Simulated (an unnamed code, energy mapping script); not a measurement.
**CsCrCl3 in the perovskite structure: J from the energies of magnetic orders**

Aim: the exchange couplings of CsCrCl3 in the perovskite structure from the energies of a few collinear orders, and the ordering temperature that they give.

Calculated with the unnamed code; PBEsol with U = 3.32 eV on Cr d, ortho-atomic projectors; plane waves, U on orthogonalised atomic orbitals unless named otherwise, collinear spin, no spin–orbit coupling.

### Step 1. The structure

The structure is cubic, space group Pm-3m (No. 221). Conventional cell: a = 5.003 Å, b = 5.003 Å, c = 5.003 Å, α = 90.00°, β = 90.00°, γ = 90.00°. Nearest to Cs lie 12 Cl at 3.54 Å. Nearest to Cr lie 6 Cl at 2.50 Å. Nearest to Cl lie 2 Cr at 2.50 Å and 4 Cs at 3.54 Å. Cl has 2 Cr at 2.50 Å and 4 Cs at 3.54 Å nearest. perovskite prototype, lattice guessed from radii. Farther neighbours and most contacts between anions are not listed.

This cell was built for the study (perovskite prototype, lattice guessed from radii), not taken from an experiment; the compound need not form in this structure.

The cell was relaxed beforehand in the unnamed code under PBEsol with U = 3.15 eV on Cr d, ortho-atomic projectors, from parallel moments.

A Hubbard U penalises fractional filling of the shell. It raises the cost of virtual hops to the neighbours, so couplings that rest on such hops usually weaken.

### Step 2. A run to fix the orbital filling

A corrected shell can settle in several orbital fillings. One parallel run, with an occupation width a fifth wider than the orders use, therefore is to supply the occupation matrices. All orders start from them.

The input, input.yaml:

```yaml
crystal:
  lattice:
    - [5.002882619, 5.002882619, 0.0]
    - [-5.002882619, 5.002882619, 0.0]
    - [0.0, 0.0, 5.002882619]
  atoms:
    - { symbol: Cs, position: [0.0, 0.5, 0.5] }
    - { symbol: Cs, position: [0.5, 0.0, 0.5] }
    - { symbol: Cr, position: [0.0, 0.0, 0.0], spin: 3.0 }
    - { symbol: Cr, position: [0.5, 0.5, 0.0], spin: 3.0 }
    - { symbol: Cl, position: [0.0, 0.0, 0.5] }
    - { symbol: Cl, position: [0.5, 0.5, 0.5] }
    - { symbol: Cl, position: [0.25, 0.25, 0.0] }
    - { symbol: Cl, position: [0.75, 0.75, 0.0] }
    - { symbol: Cl, position: [0.25, 0.75, 0.0] }
    - { symbol: Cl, position: [0.75, 0.25, 0.0] }
magnetization:
  spin_polarized: true
kpoints:
  mp_grid: { grid: [5, 5, 7] }
hamiltonian:
  xc: pbesol
  hubbard:
    sites: [{ species: Cr, l: d, u_eff: 3.32 }]
    projectors: ortho-atomic
scf:
  occupations: { method: fermi_dirac, width: 0.06 }
output:
  eigenvalues: true
```

Started as:

```console
$ dft run input.yaml --threads 4 --pin off --max-ram 8192MiB --backend cpu --events-out ev --progress --plain --runs-dir out
```

Numbers of over 12 decimals in the logs are rounded to 6 here.

What it wrote:

```text
Engine: dft, aarch64-unknown-linux-gnu
Pseudopotentials: kind: paw
Pseudopotential: Cs, paw, valence charge 9, recommended cutoff 420 eV (normal), Cs.paw
Pseudopotential: Cr, paw, valence charge 14, recommended cutoff 420 eV (normal), Cr.paw
Pseudopotential: Cl, paw, valence charge 7, recommended cutoff 420 eV (normal), Cl.paw
Functional definition: PBEsol
  exchange = pbesol_x
  correlation = pbesol_c
Crystal: 10 atoms, lattice volume = 250.433 Å³
Basis set: ecut = 420 eV, 4933 PW (Γ)
Bands: 57, of which v1, the nominal top of the filled ones, is band 44 counted from 1 (43 counted from 0)
Symmetry: 32 space group operations
Space group: Pm-3m (ITA 221), of the structure as read, at distance tolerance 6.3e-5 Å
Magnetic group: BNS 221.92 (UNI 1594), of the structure as read, at distance tolerance 6.3e-5 Å
k-points: 24 of 175
Non-local potential: Cs, projectors of the file, l = 0: 3, l = 1: 2, l = 2: 2, l = 3: 2
Non-local potential: Cr, projectors of the file, l = 0: 3, l = 1: 2, l = 2: 3, l = 3: 1
Non-local potential: Cl, projectors of the file, l = 0: 2, l = 1: 2, l = 2: 2
PAW form: soft (Blöchl's): semilocal exchange-correlation on the pseudo side does not see the compensation charge
PAW frozen core: Cs, regenerated for the run's functional, and the local potential with it (the file was generated under x = pbe(κ = 0.804, μ = 0.219515), c = pbe(β = 0.066725))
PAW frozen core: Cr, regenerated for the run's functional, and the local potential with it (the file was generated under x = pbe(κ = 0.804, μ = 0.219515), c = pbe(β = 0.066725))
PAW frozen core: Cl, regenerated for the run's functional, and the local potential with it (the file was generated under x = pbe(κ = 0.804, μ = 0.219515), c = pbe(β = 0.066725))
PAW one-centre angular grid: Cs, 194 points (default); XC on 64 Gauss nodes
PAW one-centre angular grid: Cr, 590 points (default); XC on 64 Gauss nodes
PAW one-centre angular grid: Cl, 110 points (default); XC on 64 Gauss nodes
Initial density: superposition of atomic densities (chi_scale 0.1, normalization cell, long waves kept (reshape's long-wave potential 0.00 eV rms))
Starting moments: Σ|m| = 6 μB on 2 of 10 sites
Initial wavefunctions: pseudopotential atomic-orbital guess
Functional: x = pbesol(κ = 0.804, μ = 0.123457), c = pbesol(β = 0.046)
SCF iter   1: F=—  HF=-24246.955386 eV  |F-HF|=—  |Δ(HF+E_count)|=         —  Δρ=4.68e-2 (↑4.68e-2 ↓2.23e-2)  dr2=8.99e0  dr2_m=1.66e0  M=8.000 μB ∫|m|=8.631 μB  β_m=1.00  ethr=3.10e-3  ⟨swp⟩=8.7  Hψ=11712  notcnv=0  defer=11
preconditioner: auto → Kerker (q_TF=auto, 2.292 Å⁻¹)  [metal: Δε(μ)=0.031 eV  Ē_g=9.798 eV  σ=0.060 eV  W_gap=0.13  n_scr=46 (ndim 8)  ℏωp=19.3 eV  f_vac=0.000  D(μ)=1.82/eV (n_scr^D=4)]
[...]
spin=Collinear: Kerker preconditioning applied to the charge; magnetization (m = ρ↑ − ρ↓) channel mixes plain (no charge-response kernel on spin).
[...]
an SCF along what the orbitals of the run's state read of its open shells (or to have them read: on a GPU, or by another smearing), with 16 of the crystal's symmetry operations given up (36 k-points in place of 24), reached no lower state that the run goes on to. This is no proof of a minimum
[...]
spin=Collinear: Kerker preconditioning applied to the charge; magnetization (m = ρ↑ − ρ↓) channel mixes plain (no charge-response kernel on spin).
[...]
an SCF along what the orbitals of the run's state read of its open shells (or to have them read: on a GPU, or by another smearing), with 16 of the crystal's symmetry operations given up, reached no lower state that the run goes on to. This is no proof of a minimum
SCF converged after 14 iterations
Magnetization: 8.0000 μB (48.0000 up, 40.0000 down)
Absolute magnetization: 8.6816 μB (∫|ρ↑−ρ↓|, with the PAW one-centre terms)
Spin contamination: 0.1740 ħ² per cell (⟨S²⟩ above its minimum at these occupations)
Per-site moments (μB) at R_I (Å): [(0.00214206, 1.459249), (0.00214206, 1.459249), (3.598245, 1.031845), (3.598245, 1.031845), (-0.039290, 1.031845), (-0.039290, 1.031845), (-0.038889, 1.031845), (-0.038889, 1.031845), (-0.038889, 1.031845), (-0.038889, 1.031845)]
Free energy (F): -24245.953402 eV
Harris-Foulkes:  -24245.953402 eV  (|F-HF|=2.44e-8)
Internal energy: -24245.933463 eV  (E = F + TS)
E sigma→0 (E₀):  -24245.943432 eV
Entropy (-TS):   -0.019939 eV (-1.994 meV/atom)
Fermi energy:    5.984279 eV
--- Per-component energies (eV) ---
  E_band       = -747.709105
  E_kinetic    = 1935.499381
  E_local      = -6455.780232  (includes V_loc(G=0)·N_el)
  E_nonlocal   = 410.881508
  E_hartree    = 2611.417880
  E_xc         = -1255.459276
  E_vxc        = -1331.769453  (∫ρ·V_xc dr)
  E_hubbard    = 2.516037  (on-site DFT+U / exact-exchange correction)
  E_vhub       = -10.412809  (the Hubbard potential's part of the band-sum identity)
  E_paw        = -16162.756879  (= ΣΔE_a)
  E_vpaw       = -518.945474  (= ΣTr[D̂ρ^β])
  E_aug_tail   = 0.001250  (compensation charges beyond the density's cutoff)
  E_ewald      = -5333.332045
  E_core_change = 1.078912  (= ΣΔE_core)
  E_smearing   = -0.019939  (= −TS)
  E_closure    = -0.000000  (closes the sum)
  Σ components = -24245.953402   (vs F -24245.953402, Δ=0.00e0)
--- Band table (eV; the first three rows and the last of 48) ---
  k-point 0 ↑: bands = [... 40 lower, 3.8080, 3.8081, 4.0177, 4.4098, 4.4098, 4.4804, 4.9052, 4.9212, ... 9 higher]
  k-point 1 ↑: bands = [... 40 lower, 3.9301, 3.9301, 4.0221, 4.4496, 4.4496, 4.5109, 4.9047, 5.2520, ... 9 higher]
  k-point 2 ↑: bands = [... 40 lower, 4.0321, 4.2437, 4.2437, 4.5490, 4.5490, 4.5872, 4.9036, 5.6461, ... 9 higher]
  k-point 23 ↓: bands = [... 40 lower, 9.7256, 9.8565, 10.2001, 10.2402, 10.2594, 10.3035, 10.4895, 10.5591, ... 9 higher]
Occupation matrices written to <dir>
```

Wall time 6.3 min (4 threads of Arm Neoverse V2, shared host); peak memory 2.8 GiB; 25 min of CPU time.

The column dr2 measures how far the density is from self-consistency, as an energy; F and HF (Harris–Foulkes) agree once it is small.

Read from the output:

```
final state                       : ferromagnetic
electrons in the corrected shells : 4.652, 4.652 e
largest moment                    : 3.598 μB
```

### Step 3. Run 1 (parallel; cell A, 10 atoms)

The parallel order is the zero of energy for this cell and mesh.

This run holds the same structure in another cell (a 7.075 → 5.003 Å, c 5.003 → 7.075 Å).

The input, input.yaml:

```yaml
crystal:
  lattice:
    - [0.0, 0.0, 5.002882619]
    - [5.002882619, 5.002882619, 0.0]
    - [-5.002882619, 5.002882619, 0.0]
  atoms:
    - { symbol: Cs, position: [0.5, 0.0, 0.5] }
    - { symbol: Cs, position: [0.5, 0.5, 0.0] }
    - { symbol: Cr, position: [0.0, 0.0, 0.0], spin: 3.0 }
    - { symbol: Cr, position: [0.0, 0.5, 0.5], spin: 3.0 }
    - { symbol: Cl, position: [0.5, 0.0, 0.0] }
    - { symbol: Cl, position: [0.5, 0.5, 0.5] }
    - { symbol: Cl, position: [0.0, 0.25, 0.25] }
    - { symbol: Cl, position: [0.0, 0.75, 0.75] }
    - { symbol: Cl, position: [0.0, 0.25, 0.75] }
    - { symbol: Cl, position: [0.0, 0.75, 0.25] }
magnetization:
  spin_polarized: true
kpoints:
  mp_grid: { grid: [7, 5, 5] }
hamiltonian:
  xc: pbesol
  hubbard:
    sites:
      - { species: Cr, l: d, u_eff: 3.32 }
      - { site: 2, l: d, u_eff: 3.32, starting_ns: [{ spin: up, occupation_matrix: cr3_major }, { spin: down, occupation_matrix: cr3_minor }] }
      - { site: 3, l: d, u_eff: 3.32, starting_ns: [{ spin: up, occupation_matrix: cr4_major }, { spin: down, occupation_matrix: cr4_minor }] }
    projectors: ortho-atomic
    occupation_matrices:
      cr3_major:
        matrix:
          - [0.671, 0.0, 0.0, 0.0, 0.0]
          - [0.0, 0.993, 0.0, 0.0, 0.0]
          - [0.0, 0.0, 0.993, 0.0, 0.0]
          - [0.0, 0.0, 0.0, 0.677, 0.0]
          - [0.0, 0.0, 0.0, 0.0, 0.993]
      cr3_minor:
        matrix:
          - [0.105, 0.0, 0.0, 0.0, 0.0]
          - [0.0, 0.038, 0.0, 0.0, 0.0]
          - [0.0, 0.0, 0.038, 0.0, 0.0]
          - [0.0, 0.0, 0.0, 0.105, 0.0]
          - [0.0, 0.0, 0.0, 0.0, 0.038]
      cr4_major:
        matrix:
          - [0.671, 0.0, 0.0, 0.0, 0.0]
          - [0.0, 0.993, 0.0, 0.0, 0.0]
          - [0.0, 0.0, 0.993, 0.0, 0.0]
          - [0.0, 0.0, 0.0, 0.677, 0.0]
          - [0.0, 0.0, 0.0, 0.0, 0.993]
      cr4_minor:
        matrix:
          - [0.105, 0.0, 0.0, 0.0, 0.0]
          - [0.0, 0.038, 0.0, 0.0, 0.0]
          - [0.0, 0.0, 0.038, 0.0, 0.0]
          - [0.0, 0.0, 0.0, 0.105, 0.0]
          - [0.0, 0.0, 0.0, 0.0, 0.038]
scf:
  occupations: { method: fermi_dirac, width: 0.05 }
output:
  eigenvalues: true
  write_density: true
  write_potential: true
  elf: true
  volumetric_format: npy
```

What it wrote:

```text
[...]
Crystal: 10 atoms, lattice volume = 250.433 Å³
Basis set: ecut = 420 eV, 4933 PW (Γ)
Bands: 57, of which v1, the nominal top of the filled ones, is band 44 counted from 1 (43 counted from 0)
Symmetry: 32 space group operations
[...]
k-points: 24 of 175
[...]
Starting moments: Σ|m| = 6 μB on 2 of 10 sites
[...]
SCF iter   1: F=—  HF=-24247.504963 eV  |F-HF|=—  |Δ(HF+E_count)|=         —  Δρ=4.42e-2 (↑4.42e-2 ↓2.27e-2)  dr2=7.87e0  dr2_m=1.60e0  M=8.000 μB ∫|m|=8.586 μB  β_m=1.00  ethr=3.10e-3  ⟨swp⟩=8.9  Hψ=11825  notcnv=0  defer=10
[...]
SCF iter  14: F=-24245.950313 eV  HF=-24245.950313 eV  |F-HF|=9.51e-9  |Δ(HF+E_count)|=   8.89e-9  Δρ=1.94e-6 (↑1.94e-6 ↓1.25e-6)  dr2=3.89e-8  dr2_m=6.47e-10  M=8.000 μB ∫|m|=8.686 μB  ethr=1.14e-10  ⟨swp⟩=13.3  Hψ=10746  notcnv=0
SCF 1 converged in 14 iterations: F = -24245.950313 eV  dr2 = 3.89e-8
[...]
SCF converged after 14 iterations
Magnetization: 8.0000 μB (48.0000 up, 40.0000 down)
Absolute magnetization: 8.6818 μB (∫|ρ↑−ρ↓|, with the PAW one-centre terms)
[...]
Per-site moments (μB) at R_I (Å): [(0.00214308, 1.459249), (0.00214308, 1.459249), (3.598279, 1.031845), (3.598279, 1.031845), (-0.039371, 1.031845), (-0.039371, 1.031845), (-0.038856, 1.031845), (-0.038856, 1.031845), (-0.038856, 1.031845), (-0.038856, 1.031845)]
Free energy (F): -24245.950313 eV
[...]
Internal energy: -24245.936036 eV  (E = F + TS)
E sigma→0 (E₀):  -24245.943174 eV
Entropy (-TS):   -0.014277 eV (-1.428 meV/atom)
Fermi energy:    5.985032 eV
[...]
--- Specified on-site occupations, and those of the state reported ---
  electrons in the specified blocks: 9.3020 specified, 9.3044 found
  site 2 (l=d) ↑: largest change of an orbital's occupation 0.0018; electrons 4.3270 specified, 4.3279 found; spectral distance 0.0021
[...]
site 2 (l=d) ↓: largest change of an orbital's occupation 0.0001; electrons 0.3240 specified, 0.3243 found; spectral distance 0.0003
[...]
--- Band table (eV; the first three rows and the last of 48) ---
  k-point 0 ↑: bands = [... 40 lower, 3.8080, 3.8080, 4.0180, 4.4098, 4.4098, 4.4820, 4.9019, 4.9251, ... 9 higher]
  k-point 1 ↑: bands = [... 40 lower, 3.7588, 3.8881, 3.9191, 4.3547, 4.3628, 4.4269, 5.0139, 5.2105, ... 9 higher]
  k-point 2 ↑: bands = [... 40 lower, 3.9312, 4.0148, 4.0584, 4.1919, 4.2342, 4.2629, 5.1350, 5.2116, ... 9 higher]
  k-point 23 ↓: bands = [... 40 lower, 9.7274, 9.8582, 10.2015, 10.2402, 10.2594, 10.3050, 10.4895, 10.5591, ... 9 higher]
Occupation matrices written to <dir>
```

Run time: 15 s. Hardware: 4 threads; peak memory 1.1 GiB.

Spin moment in the sphere by atom:

```csv
atom,spin moment in the sphere (μB)
Cs1,0.00
Cs2,0.00
Cr3,3.60
Cr4,3.60
Cl5,-0.04
Cl6,-0.04
Cl7,-0.04
Cl8,-0.04
Cl9,-0.04
Cl10,-0.04
```

The run ends ferromagnetic.

Spin density in the ac plane at fractional y = 0.000, with atoms of Cs and Cr and Cl within 0.2 Å of it.

Values in e/Å³, 19 rows by 14 columns, each cell a mean:
```
 3.5  1.6  0.3  0.1  0.0  0.0  0.0  0.0  0.0  0.0  0.0  0.1  0.7  2.6
 0.9  0.5  0.2  0.0  0.0  0.0  0.0  0.0  0.0  0.0  0.0  0.1  0.3  0.8
 0.2  0.1  0.1  0.0  0.0  0.0  0.0  0.0  0.0  0.0  0.0  0.0  0.1  0.2
 0.0  0.0  0.0  0.0  0.0  0.0  0.0  0.0  0.0  0.0  0.0  0.0  0.0  0.0
 0.0  0.0  0.0  0.0  0.0  0.0  0.0  0.0  0.0  0.0  0.0  0.0  0.0  0.0
 0.0  0.0  0.0  0.0  0.0  0.0  0.0  0.0  0.0  0.0  0.0  0.0  0.0  0.0
 0.0  0.0  0.0  0.0  0.0  0.0  0.0  0.0  0.0  0.0  0.0  0.0  0.0  0.0
 0.0  0.0  0.0  0.0  0.0  0.0  0.0  0.0  0.0  0.0  0.0  0.0  0.0  0.0
 0.0  0.0  0.0  0.0  0.0  0.0  0.0  0.0  0.0  0.0  0.0  0.0  0.0  0.0
 0.0  0.0  0.0  0.0  0.0  0.0  0.0  0.0  0.0  0.0  0.0  0.0  0.0  0.0
 0.0  0.0  0.0  0.0  0.0  0.0  0.0  0.0  0.0  0.0  0.0  0.0  0.0  0.0
 0.0  0.0  0.0  0.0  0.0  0.0  0.0  0.0  0.0  0.0  0.0  0.0  0.0  0.0
 0.0  0.0  0.0  0.0  0.0  0.0  0.0  0.0  0.0  0.0  0.0  0.0  0.0  0.0
 0.0  0.0  0.0  0.0  0.0  0.0  0.0  0.0  0.0  0.0  0.0  0.0  0.0  0.0
 0.0  0.0  0.0  0.0  0.0  0.0  0.0  0.0  0.0  0.0  0.0  0.0  0.0  0.0
 0.1  0.1  0.0  0.0  0.0  0.0  0.0  0.0  0.0  0.0  0.0  0.0  0.0  0.1
 0.4  0.3  0.1  0.0  0.0  0.0  0.0  0.0  0.0  0.0  0.0  0.1  0.2  0.4
 2.0  1.1  0.3  0.1  0.0  0.0  0.0  0.0  0.0  0.0  0.0  0.1  0.5  1.6
 5.0  2.0  0.4  0.1  0.0 -0.1  0.0  0.0 -0.1  0.0  0.0  0.1  0.8  3.5
```
Columns run along a (5.0 Å), rows up along c (7.1 Å). Atoms in or near the plane, at fractional coordinates: Cs at (0.50, 0.50), Cr at (0.00, 0.00), Cl at (0.50, 0.00).

ELF in the ac plane at fractional y = 0.000, with atoms of Cs and Cr and Cl within 0.2 Å of it. It is the smooth field of the valence electrons, not physical close to the nuclei.

Ten even steps from '0' (0.01) to '9' (0.93), each cell a mean:
```
97227876885158
64126899984135
11113788852011
00000234310000
00000000000000
00001355420000
00015899973000
00048987997200
00169821598400
00279710498400
00159964798300
00027999985100
00002678741000
00000112100000
00000011100000
11002567631001
32115899973113
86227988884147
98227853785159
```
Columns run along a (5.0 Å), rows up along c (7.1 Å). Atoms in or near the plane, at fractional coordinates: Cs at (0.50, 0.50), Cr at (0.00, 0.00), Cl at (0.50, 0.00).

[end of part 1 of 2]

[Logs and program files are shortened in this print: banners, set-up blocks, solver, clock and traceback lines can be left out without a mark of their own.]

[Logs are printed without paths, hosts, clocks, repeated set-up lines and the standing remarks that a program may print on its own settings, such as how far it seeks lower states.]

[Hosts, paths, dates, database ids (printed as entryN), source tags and the programs' standing remarks are cut or masked in the printed files.]

[Where a cell is said to come from a database of computed structures, the database is the Materials Project.]
